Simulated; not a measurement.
These are results of DFT PBE, scalar-relativistic, plane waves, PAW, not measurements. All cells share a 420 eV cutoff and Γ-centred k meshes spaced about 0.3 Å⁻¹ or finer (0.25 for metals, 2π included). Collinear spin where magnetic atoms keep a moment. Each cell is relaxed within its symmetry, first on a coarse mesh.

The elements of NaHf3NbBi3 can share one set of fixed sites in R-3m (No. 166) in more than one way. Two unrelaxed cells with guessed sizes:

First order: Na on 3a; Hf on 9e; Nb on 3b; Bi on 9d.

Space group R-3m:H (No. 166). a = 7.221 Å, b = 7.221 Å, c = 15.102 Å, α = 90.00°, β = 90.00°, γ = 120.00°
```
atom  site  symmetry       x       y       z
  Na    3a       -3m  0.0000  0.0000  0.0000
  Hf    9e      .2/m  0.1667  0.3333  0.3333
  Nb    3b       -3m  0.3333  0.6667  0.1667
  Bi    9d      .2/m  0.1667  0.3333  0.8333
```

Second order: Na on 3b; Hf on 9e; Nb on 3a; Bi on 9d.

Space group R-3m:H (No. 166). a = 6.285 Å, b = 6.285 Å, c = 19.591 Å, α = 90.00°, β = 90.00°, γ = 120.00°
| atom | site | symmetry | x | y | z |
| --- | --- | --- | --- | --- | --- |
| Na | 3b | -3m | 0.6667 | 0.3333 | 0.8333 |
| Hf | 9e | .2/m | 0.5000 | 0.0000 | 0.0000 |
| Nb | 3a | -3m | 0.0000 | 0.0000 | 0.0000 |
| Bi | 9d | .2/m | 0.1667 | 0.3333 | 0.8333 |

Q: Which order of the elements ends lower, and by how much?

A: The first ends lower, by 192 meV/atom. Both keep their space group. The first ends at 23.9 Å³/atom with a = 6.765 Å, c = 14.442 Å, no gap on its mesh and no moments. Na is surrounded by 6 Bi at 3.10 Å and 6 Hf at 3.38 Å; Hf has 2 Nb at 3.10 Å, 4 Bi at 3.10 Å, 4 Hf at 3.38 Å and 2 Na at 3.38 Å; Nb has 6 Hf at 3.10 Å and 6 Bi at 3.38 Å; Bi has 2 Na at 3.10 Å, 4 Hf at 3.10 Å, 4 Bi at 3.38 Å and 2 Nb at 3.38 Å. The second ends at 24.1 Å³/atom with a = 6.477 Å, c = 15.915 Å, no gap on its mesh and no moments. Na has 6 Bi at 3.24 Å and 6 Hf at 3.25 Å; Hf has 2 Nb at 3.24 Å, 4 Hf at 3.24 Å, 2 Na at 3.25 Å and 4 Bi at 3.25 Å; Nb has 6 Hf at 3.24 Å and 6 Bi at 3.25 Å; Bi is surrounded by 2 Na at 3.24 Å, 4 Bi at 3.24 Å, 2 Nb at 3.25 Å and 4 Hf at 3.25 Å.

These runs have no spin–orbit coupling, which can matter for Bi and Hf. Trial moments fell under 0.15 μB along the way in R-3m; another start might hold them. Both are trial structures, held by their symmetry.

Wall time of the runs with 8 atoms in the input, where recorded: PBE single point (2 runs), 33 to 46 s each; PBE cell relaxation (4 runs), 47 s to 3.9 min each. They ran on one thread of Arm Neoverse V1. Launch command: `dft run input.yaml --threads 1 --pin off --max-ram 2560MiB --backend cpu --events-out ev --progress --plain --runs-dir out`. The times give a sense of scale, and aren't a controlled comparison. The hosts were shared with other jobs. The program was a development build.
